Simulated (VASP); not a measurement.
## A VASP 6.6.1 single-point calculation on Mg$_{2}$Sn

INCAR

```
NBANDS = 16
ISIF = 2
NSW = 0
NELM = 70
IVDW = 21
ENCUT = 520
LCHARG = .FALSE.
LASPH = .TRUE.
EDIFF = 1E-7
LWAVE = .FALSE.
ISMEAR = -1
LREAL = .FALSE.
SIGMA = 0.02
PREC = Medium
GGA = PE
IBRION = -1
```

KPOINTS

```
KPOINTS created by Atomic Simulation Environment
0
Gamma
6 6 6
0 0 0
```

POSCAR

```
Sn Mg
 1.0000000000000000
     0.0000000000000000    3.3799352820999999    3.3123365763999999
     3.3799352820999999    0.0000000000000000    3.3123365763999999
     3.3799352820999999    3.3799352820999999    0.0000000000000000
 Sn  Mg
   1   2
Cartesian
  0.0000000000000000  0.0000000000000000  0.0000000000000000
  1.6899676410500000  1.6899676410500000  1.6561682881999999
  5.0699029231500008  5.0699029231500008  4.9685048646000007
```

The recommended PBE PAW datasets give the neutral cell 18 valence electrons.

Command

```
mpirun -np 1 vasp_std
```

OSZICAR

```
N       E                     dE             d eps       ncg     rms          rms(c)
DAV:   1     0.949024085943E+02    0.94902E+02   -0.83502E+03   960   0.118E+03
DAV:   2    -0.743863440000E-01   -0.94977E+02   -0.92500E+02   992   0.293E+02
DAV:   3    -0.748324210431E+01   -0.74089E+01   -0.73899E+01  1312   0.738E+01
DAV:   4    -0.767301310307E+01   -0.18977E+00   -0.18975E+00  1120   0.128E+01
DAV:   5    -0.768149242647E+01   -0.84793E-02   -0.84793E-02  1416   0.245E+00    0.330E+00
DAV:   6    -0.744632318540E+01    0.23517E+00   -0.20658E-01  1184   0.188E+00    0.184E+00
DAV:   7    -0.738325577625E+01    0.63067E-01   -0.18614E-01  1200   0.260E+00    0.475E-01
DAV:   8    -0.738484246917E+01   -0.15867E-02   -0.15384E-02  1232   0.138E+00    0.206E-01
DAV:   9    -0.738513174215E+01   -0.28927E-03   -0.85233E-04  1216   0.319E-01    0.497E-02
DAV:  10    -0.738516258990E+01   -0.30848E-04   -0.10323E-04  1056   0.691E-02    0.127E-02
DAV:  11    -0.738517534669E+01   -0.12757E-04   -0.40554E-05  1048   0.519E-02    0.103E-02
DAV:  12    -0.738517509848E+01    0.24821E-06   -0.10814E-06  1264   0.106E-02    0.785E-03
DAV:  13    -0.738517534314E+01   -0.24466E-06   -0.21500E-06  1112   0.150E-02    0.129E-03
DAV:  14    -0.738517533667E+01    0.64638E-08   -0.66302E-08   800   0.175E-03
   1 F= -.82322520E+01 E0= -.82320211E+01  d E =-.461854E-03
```

From OUTCAR

```
k-points           NKPTS =     30   k-points in BZ     NKDIM =     30   number of bands    NBANDS=     16

   NELECT =      18.0000    total number of electrons

   dimension x,y,z NGX =    28 NGY =   28 NGZ =   28
   dimension x,y,z NGXF=    32 NGYF=   32 NGZF=   36

  energy-cutoff  :      520.00
  volume of cell :       75.68
      direct lattice vectors                 reciprocal lattice vectors
     0.000000000  3.379935282  3.312336576    -0.147931827  0.147931827  0.150950843
     3.379935282  0.000000000  3.312336576     0.147931827 -0.147931827  0.150950843
     3.379935282  3.379935282  0.000000000     0.147931827  0.147931827 -0.150950843

 k-points in reciprocal lattice and weights: KPOINTS created by Atomic Simulation Env
   0.00000000  0.00000000  0.00000000       0.005
   0.16666667  0.00000000  0.00000000       0.037
   0.33333333  0.00000000  0.00000000       0.037
   0.50000000 -0.00000000  0.00000000       0.019
   0.16666667  0.16666667  0.00000000       0.009
   0.33333333  0.16666667  0.00000000       0.037
   0.50000000  0.16666667  0.00000000       0.037
  -0.33333333  0.16666667  0.00000000       0.037
   ...

 E-fermi :   4.3898

 k-point     1 :       0.0000    0.0000    0.0000
  band No.  band energies     occupation
      1     -16.5400      2.00000
      2     -16.5363      2.00000
      3     -16.5361      2.00000
      4     -16.4991      2.00000
      5     -16.4945      2.00000
      6      -4.7699      2.00000
      7       4.4075      0.58436
      8       4.4075      0.58405
      9       4.4942      0.01076
     10       5.9676      0.00000
     11       6.5325      0.00000
     12       6.6454      0.00000
     13       6.6455      0.00000
     14       8.5985      0.00000
     15       9.7982      0.00000
     16      10.0271      0.00000

 k-point     2 :       0.1667    0.0000    0.0000
  band No.  band energies     occupation
      1     -16.5395      2.00000
      2     -16.5356      2.00000
      3     -16.5353      2.00000
      4     -16.4989      2.00000
      5     -16.4944      2.00000
      6      -4.5419      2.00000
      7       2.5695      2.00000
      8       4.0912      2.00000
      9       4.1709      1.99996
     10       5.8637      0.00000
     11       7.0251      0.00000
     12       7.0559      0.00000
     13       7.9643      0.00000
     14       8.7970      0.00000
     15       8.9066      0.00000
     16       9.4644      0.00000

 k-point     3 :       0.3333    0.0000    0.0000
  band No.  band energies     occupation
      1     -16.5386      2.00000
      2     -16.5344      2.00000
      3     -16.5335      2.00000
      4     -16.4984      2.00000
      5     -16.4942      2.00000
      6      -3.9369      2.00000
      7       0.5151      2.00000
      8       3.6788      2.00000
      9       3.7946      2.00000
     10       5.3397      0.00000
     11       6.8509      0.00000
     12       6.9659      0.00000
     13       8.7354      0.00000
     14       9.6303      0.00000
     15       9.7506      0.00000
     16      10.1912      0.00000

 ...

  Total      -0.38322    -0.38322     0.10383     0.00000     0.00000     0.00000
  in kB      -8.11292    -8.11292     2.19816     0.00000     0.00000     0.00000
  external pressure =       -4.68 kB  Pullay stress =        0.00 kB

 POSITION                                       TOTAL-FORCE (eV/Angst)
 -----------------------------------------------------------------------------------
      0.00000      0.00000      0.00000         0.000000      0.000000      0.000000
      1.68997      1.68997      1.65617         0.000000     -0.000000     -0.000000
      5.06990      5.06990      4.96850        -0.000000     -0.000000      0.000000
 -----------------------------------------------------------------------------------
    total drift:                               -0.000000     -0.000000     -0.000000

  FREE ENERGIE OF THE ION-ELECTRON SYSTEM (eV)
  ---------------------------------------------------
  free  energy   TOTEN  =        -8.2322520012 eV

  energy  without entropy=       -8.2317901467  energy(sigma->0) =       -8.23202107
```

It converged. Results: gap between bands v and c on the k mesh -0.32 eV (bands overlap: a metal); least direct gap on the k mesh 1.47 eV; pressure -0.5 GPa. Band v is the last that the valence electrons fill when counted band by band, and c is the next.

On sound settings PBE gives a gap of -0.32 eV on its mesh and a pressure of 1.9 GPa for the intended cell.

The run took about 57 s on one core of a shared host (Intel Xeon Platinum 8488C) and held 0.15 GiB at most.
